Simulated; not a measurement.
Level of theory: DFT PBE, scalar-relativistic, plane waves, PAW. All cells share a 420 eV cutoff and Γ-centred k meshes spaced at most about 0.3 Å⁻¹ (2π included). No spin polarisation in the final relaxations.

These are static total energies at zero pressure. All come from trial cells, and lower structures may exist.

Task: Order these relaxed structures of Mg2ZnO3 by energy, lowest first, with the energy over the lowest of them.
A.

```xyz
6
Lattice="-1.5151 2.1387 4.5369 1.5151 -2.1387 4.5369 1.5151 2.1387 -4.5369" Properties=species:S:1:pos:R:3 pbc="T T T"
Mg    0.0000    0.0000    1.5026
Mg    0.0000    0.0000    7.5713
Zn    0.0000    0.0000    4.5369
O     1.5151    0.0000    0.0000
O     0.0000    2.1387    1.5523
O     1.5151    0.0000    2.9847
```

B.

```xyz
6
Lattice="-1.6372 1.6372 6.8577 1.6372 -1.6372 6.8577 1.6372 1.6372 -6.8577" Properties=species:S:1:pos:R:3 pbc="T T T"
Mg    0.0000    0.0000    9.1386
Mg    0.0000    0.0000    4.5768
Zn    0.0000    0.0000    0.0000
O     0.0000    1.6372    1.1592
O     1.6372    0.0000    3.4288
O     0.0000    1.6372    5.6984
```

Result: A (0 meV/atom), B (16 meV/atom). Forms: A Mg and Zn ordered on rock salt sites, Immm; B Mg and Zn ordered on zinc blende sites, I-4m2. Counting O atoms around Mg and Zn (those within 1.25 times the shortest such distance or 1.15 times the sum of covalent radii): A has Mg 6, Zn 6; B has Mg 4, Zn 4.

With atoms moved at random, Immm came back. Other cells relaxed within their symmetry can be saddle points. Some candidate types were left out of the draw beforehand, so a known form may be missing.

Timing: of two of the runs behind this (PBE cell relaxation; inputs of 6 atoms), the shorter needed 32 s of wall time and the longer 2.8 min, on one thread of Intel Xeon 6975P-C (Granite Rapids). Launch command: `dft run input.yaml --threads 1 --pin off --max-ram 2560MiB --backend cpu --events-out ev --progress --plain --runs-dir out`. The hosts were shared, and the program was a development build.
